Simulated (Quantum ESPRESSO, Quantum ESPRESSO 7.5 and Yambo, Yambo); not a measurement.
**Sb (buckled honeycomb monolayer): Bethe-Salpeter spectra with Yambo**

How far does the k mesh set the exciton binding of Sb (buckled honeycomb monolayer)?

Main program and level: Quantum ESPRESSO 7.5 and Yambo 5.3.0; PBE and many-body steps on it, plane waves.

## (1) Starting point

The cell holds 2 atoms: 2 Sb. Cell: a = 4.136 Å, b = 4.136 Å, c = 14.000 Å, α = 90.0°, β = 90.0°, γ = 120.0°. Vacuum lies along c.

The structure was relaxed with PBE. The runs that relaxed it are not among those shown. Spin-orbit coupling is left out unless a step names it.

## (2) Empty states on the mesh, 6×6×1 mesh, 120 bands

This step: Quantum ESPRESSO 7.5; DFT, PBE, plane waves, norm-conserving pseudopotentials.

The sums over transitions need many empty states on a uniform mesh; this step solves for them.

The input, pw.in:

```
&control
  calculation = 'nscf'
  prefix = 'x'
  outdir = 'o'
  pseudo_dir = 'pseudo'
/
&system
  ibrav = 0
  nat = 2
  ntyp = 1
  ecutwfc = 88.0
  nbnd = 120
  force_symmorphic = .true.
/
&electrons
  conv_thr = 1e-9
  electron_maxstep = 80
  diago_full_acc = .true.
  diago_thr_init = 5e-6
/
ATOMIC_SPECIES
  Sb 121.76 Sb.upf
CELL_PARAMETERS angstrom
  4.1361780447 -0.0000000002 0.0000000000
  -2.0680890222 3.5820352614 0.0000000000
  0.0000000000 0.0000000000 14.0000000000
ATOMIC_POSITIONS crystal
  Sb 0.3333333333 0.6666666667 0.4417690703
  Sb 0.6666666667 0.3333333333 0.5582309297
K_POINTS automatic
  6 6 1 0 0 0
```

Run with:

```bash
> OMP_NUM_THREADS=1 mpirun -n 8 pw.x -nk 4 -in pw.in > pw.out
```

The log of the run:

```text
Program PWSCF v.7.5 starts

     This program is part of the open-source Quantum ESPRESSO suite
     for quantum simulation of materials; please cite
         "P. Giannozzi et al., J. Phys.:Condens. Matter 21 395502 (2009);
         "P. Giannozzi et al., J. Phys.:Condens. Matter 29 465901 (2017);
         "P. Giannozzi et al., J. Chem. Phys. 152 154105 (2020);
     in publications or presentations arising from this work. More details at

     Atomic positions and unit cell read from directory:
     o/x.save/

     Message from routine setup:
[...]
-143.8393-143.8389 -96.8109 -96.8100 -96.8075 -96.8065 -96.7637 -96.7616
[...]
[... 3 further rows ...]
    31.2304  31.6224  31.6793  31.8460  32.3269  32.6627  32.7705  32.8115
    33.3553  33.6749  33.9115  34.2591  34.3915  34.8215  35.1940  35.4289

          k =-0.0000-0.5774 0.0000 ( 19516 PWs)   bands (ev):

     [... further k-points ...]

     highest occupied, lowest unoccupied level (ev):    -0.1418    1.1990

     XML data file, pseudopotentials, collected wavefunctions

=------------------------------------------------------------------------------=
   JOB DONE.
=------------------------------------------------------------------------------=
```

Wall time 23 s (8 MPI ranks of Arm Neoverse V2, shared host); peak memory 1.3 GiB; 3.1 min of CPU time.

This step gave:

```yaml
gap: 1.341 eV
k_of_the_valence_top: 0, 0, 0
k_of_the_conduction_bottom: 0, 0.3333, 0
least_direct_gap: 1.566 eV
k_points_computed: 7
lowest_point_of_the_top_converged_band_above_the_valence_top: 34.24 eV
```

On this mesh the gap is 1.341 eV.

The density comes from a self-consistent run that is not shown.

## (3) Conversion and set-up

This step: Yambo 5.3.0; conversion and set-up on PBE, plane waves, norm-conserving pseudopotentials.

The states are converted to the many-body program's format and the q mesh is built.

Run with:

```bash
> (cd o/x.save; p2y > p2y.log; mv SAVE ../..); yambo > setup.log
```

The log of the run:

```text
 Yambo, version 5.3.0

 [02] CORE Variables Setup
 =========================

  [02.01] Unit cells
  ==================

  Cell kind             :  HCP
  Atoms in the cell     :  Sb
  number of Sb atoms    :  2

  List of atomic masses
  Mass of Sb    :  121.7600

  List of atomic coordinates    : [cc]
  Sb1       : -0.20184E-09   4.5127       11.688      order 1
  Sb2       :   3.90812   2.25636  14.76865  order 2

  Alat factors          :   7.81624   6.76907  26.45617 [a.u.]
  Direct lattice volume :   1399.76    [a.u.]
  Direct lattice vectors:  A[ 1 ]  A[ 2 ]  A[ 3 ]
[...]
BZ  Q-points                                      :   36

 K/Q-points units:
 rlu = crystal or reduced units; cc = cartesian coordinates; iku = interal k-units

 Q [1]          [rlu]:  0.000000  0.000000  0.000000
 Q [2]          [rlu]:  0.25891E-17  0.16667       0.0000
 Q [3]          [rlu]:  0.51782E-17  0.33333       0.0000
 Q [4]          [rlu]: -0.77673E-17 -0.50000       0.0000
 Q [5]          [rlu]:  0.166667  0.166667  0.000000
 Q [6]          [rlu]:  0.166667  0.333333  0.000000
 Q [7]          [rlu]:  0.333333  0.333333  0.000000

  [03.01] X indexes
  =================

   [03.01.01] Sigma indexes
   ========================

 [06] Game Over & Game summary
```

## (4) Screening and self-energy, 6×6×1 mesh, 120 bands, screening to 108.8 eV

Now the one-shot GW correction: screening in the RPA, then the self-energy of the levels asked for.

This step: G0W0 on PBE, plane waves, norm-conserving pseudopotentials.

The input, gw1.in:

```
HF_and_locXC
gw0
dyson
ppa
em1d
rim_cut
rim_w
RandQpts= 3000000
RandGvec= 100 RL
CUTGeo= "slab z"
RandGvecW= 9 RL
EXXRLvcs= 88 Ry
VXCRLvcs= 352 Ry
Chimod= "HARTREE"
% BndsRnXp
 1 | 120 |
%
NGsBlkXp= 8 Ry
% LongDrXp
 1 | 1 | 0 |
%
% GbndRnge
 1 | 120 |
%
DysSolver= "n"
ExtendOut
PPAPntXp= 27.21138 eV
% QPkrange
 1 | 1 | 22 | 25 |
 3 | 3 | 22 | 25 |
%
```

Run with:

```bash
> OMP_NUM_THREADS=2 mpirun -n 4 yambo -F gw1.in -J gw1 -C gw1 > gw1.log
```

The log of the run:

```text
 Yambo, version 5.3.0

 [02] CORE Variables Setup
 =========================

  [... cell, symmetries and grids as in the set-up ...]

  [02.05] Energies & Occupations
  ==============================

  [X] === General ===
  [X] Electronic Temperature                        :  0.000000  0.000000 [eV K]
  [X] Bosonic    Temperature                        :  0.000000  0.000000 [eV K]
  [X] Finite Temperature mode                       : no
  [X] El. density                                   :  0.22177E+24 [cm-3]
[...]
QP @ state[ 1 ] b range                          :  22  25
  QP @ state[ 2 ] K range                          :  3  3
  QP @ state[ 2 ] b range                          :  22  25
  GF energies kind                                 : Perdew, Burke & Ernzerhof(X)+Perdew, Burke & Ernzerhof(C)
  GF WF`s kind                                     : Perdew, Burke & Ernzerhof(X)+Perdew, Burke & Ernzerhof(C)
  Xs energies kind                                 : Perdew, Burke & Ernzerhof(X)+Perdew, Burke & Ernzerhof(C)
  Xs WF`s kind                                     : Perdew, Burke & Ernzerhof(X)+Perdew, Burke & Ernzerhof(C)

 [14] Game Over & Game summary
```

Numbers from this step:

```
G0W0 gap on the points computed              : 2.130 eV
starting gap on the mesh                     : 1.341 eV
k of the valence top                         : 0, 0, 0
k of the conduction bottom                   : 0, 0.3333, 0
least direct G0W0 gap on the computed points : 2.599 eV
```

The gap on the mesh goes from 1.34 eV to 2.13 eV, a correction of +0.79 eV.

The gap opens by 0.789 eV; the next steps shift the empty bands rigidly by 1.032 eV, the correction at the start's least direct gap.

## (5) Empty states on the mesh, 6×6×1 mesh, 47 bands

This step: Quantum ESPRESSO 7.5; DFT, PBE, plane waves, norm-conserving pseudopotentials.

Changes to pw.in since step 2:

```diff
@@ -11,3 +11,3 @@
   ecutwfc = 88.0
-  nbnd = 120
+  nbnd = 47
   force_symmorphic = .true.
```

Run with:

```bash
> OMP_NUM_THREADS=1 mpirun -n 8 pw.x -nk 4 -in pw.in > pw.out
```

The log of the run:

```text
[banner, memory and clock lines left out]
Program PWSCF v.7.5 starts

     Atomic positions and unit cell read from directory:
     o/x.save/

     Message from routine setup:
     using ibrav=0 with symmetry is DISCOURAGED, use correct ibrav instead

     bravais-lattice index     =            0
     lattice parameter (alat)  =       7.8162  a.u.
     unit-cell volume          =    1399.7605 (a.u.)^3
     number of atoms/cell      =            2
     number of atomic types    =            1
     number of electrons       =        46.00
[...]
12.8254  13.0065  13.0561  13.5456  13.9845  14.4948  14.7332

          k = 0.0000 0.3849 0.0000 ( 19518 PWs)   bands (ev):

  -143.8393-143.8389 -96.8109 -96.8100 -96.8075 -96.8065 -96.7637 -96.7616
[...]
2.9798   3.4452   5.2846   5.4597   6.1467   7.6672   8.1261   8.5483
     8.9700   9.3482   9.3925   9.7794  10.6007  10.6409  12.1612  12.5463
    12.8995  12.9064  13.4272  13.6237  13.7385  13.7937  14.1219

          k =-0.0000-0.5774 0.0000 ( 19516 PWs)   bands (ev):

     [... further k-points ...]

     highest occupied, lowest unoccupied level (ev):    -0.1418    1.1990

     XML data file, pseudopotentials, collected wavefunctions
```

The job ended after 6 s (8 MPI ranks; peak memory 0.84 GiB).

This step gave:

```yaml
gap: 1.341 eV
k_of_the_valence_top: 0, 0, 0
k_of_the_conduction_bottom: 0, 0.3333, 0
least_direct_gap: 1.566 eV
k_points_computed: 7
lowest_point_of_the_top_converged_band_above_the_valence_top: 14.26 eV
```

On this mesh the gap is 1.341 eV.

## (6) Conversion and set-up

This step: Yambo 5.3.0; conversion and set-up on PBE, plane waves, norm-conserving pseudopotentials.

Run with:

```bash
> (cd o/x.save; p2y > p2y.log; mv SAVE ../..); yambo > setup.log
```

The log of the run:

```text
 Yambo, version 5.3.0

 [02] CORE Variables Setup
 =========================

  [02.01] Unit cells
  ==================

  Cell kind             :  HCP
  Atoms in the cell     :  Sb
  number of Sb atoms    :  2

  List of atomic masses
  Mass of Sb    :  121.7600

  List of atomic coordinates    : [cc]
  Sb1       : -0.20184E-09   4.5127       11.688      order 1
  Sb2       :   3.90812   2.25636  14.76865  order 2

  Alat factors          :   7.81624   6.76907  26.45617 [a.u.]
  Direct lattice volume :   1399.76    [a.u.]
  Direct lattice vectors:  A[ 1 ]  A[ 2 ]  A[ 3 ]
[...]
BZ  Q-points                                      :   36

 K/Q-points units:
 rlu = crystal or reduced units; cc = cartesian coordinates; iku = interal k-units

 Q [1]          [rlu]:  0.000000  0.000000  0.000000
 Q [2]          [rlu]:  0.25891E-17  0.16667       0.0000
 Q [3]          [rlu]:  0.51782E-17  0.33333       0.0000
 Q [4]          [rlu]: -0.77673E-17 -0.50000       0.0000
 Q [5]          [rlu]:  0.166667  0.166667  0.000000
 Q [6]          [rlu]:  0.166667  0.333333  0.000000
 Q [7]          [rlu]:  0.333333  0.333333  0.000000

  [03.01] X indexes
  =================

   [03.01.01] Sigma indexes
   ========================

 [06] Game Over & Game summary
```

(Part 1 of 5 ends here.)

[Paths, hosts, dates, memory and timing lines, banners, echoed tables and standing remarks are left out of the program output.]

[Logs are printed without paths, hosts, clocks, repeated set-up lines and the standing remarks that a program may print on its own settings, such as how far it seeks lower states.]

[Runs of the session that timed out or met a known fault of the program may be left out.]

[Hosts, paths, dates, database ids (printed as entryN), source tags and the programs' standing remarks are cut or masked in the printed files.]
